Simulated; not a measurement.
Computed with an electronic-structure code, DFT PBE, scalar-relativistic, plane waves, PAW. All cells share a 420 eV cutoff and Γ-centred k meshes spaced at most about 0.3 Å⁻¹ (about 0.25 or finer for metals, 2π included). No spin polarisation in the final relaxations.

Temperature and zero-point effects are left out.

Two relaxed structures of GaSe₂:

A.

Space group F-43m (No. 216). a = 6.677 Å, b = 6.677 Å, c = 6.677 Å, α = 90.00°, β = 90.00°, γ = 90.00°
```csv
atom,site,symmetry,x,y,z
Ga,4b,-43m,0.5000,0.0000,0.0000
Se,4a,-43m,0.0000,0.0000,0.0000
Se,4c,-43m,0.2500,0.2500,0.2500
```

B.

Space group Fm-3m (No. 225). a = 6.500 Å, b = 6.500 Å, c = 6.500 Å, α = 90.00°, β = 90.00°, γ = 90.00°
```tsv
atom	site	symmetry	x	y	z
Ga	4a	m-3m	0.0000	0.0000	0.0000
Se	8c	-43m	0.2500	0.2500	0.7500
```

Task: Which arrangement of the elements on these sites is preferred, and by what margin?

Result: B is lower, by 105 meV/atom. The two share one framework of sites and differ in which element sits where. A has space group F-43m (No. 216), 24.8 Å³/atom and no gap on its mesh; B has the fluorite type, space group Fm-3m (No. 225), 22.9 Å³/atom and no gap. Counting Se atoms around Ga (those within 1.25 times the shortest such distance or 1.15 times the sum of covalent radii, 1.27 where that leaves under three; a plus sign parts nearer from farther groups; the shortest distance is added where it exceeds 1.18 times the sum of covalent radii), A has Ga 4+6 from 2.9 Å and B has Ga 8. The denser one is the lower, and pressure would at first widen the difference. Even the lower one lies +0.17 eV/atom against the reference forms of the elements (uncorrected), so neither is stable at this level. In A, Ga has 4 Se at 2.89 Å and 6 Se at 3.34 Å; Se on its first site is surrounded by 4 Se at 2.89 Å and 6 Ga at 3.34 Å; around Se on its second site lie 4 Se at 2.89 Å and 4 Ga at 2.89 Å. In B, Ga has 8 Se at 2.81 Å; Se has 4 Ga at 2.81 Å and 6 Se at 3.25 Å. Both come from invented guesses. A third cell relaxed alike, in P-3m1, lies 0.37 eV/atom below the lower of the two.

In F-43m, Fm-3m an odd number of electrons in the primitive cell allows no gap without spin; a larger cell or a magnetic state could open one. A magnetic state wasn't ruled out in cells without spin, among them Fm-3m. Cells relaxed within their symmetry can be saddle points.

Run times: 3 of the runs behind this (PBE cell relaxation; inputs of 3 atoms) took 60 s to 13 min of wall time each, on one thread of Intel Xeon at 2.5 GHz (Skylake/Cascade Lake). Launch command: `dft run input.yaml --threads 1 --pin off --max-ram 2560MiB --backend cpu --events-out ev --progress --plain --runs-dir out`. The hosts were shared, and the program was a development build.
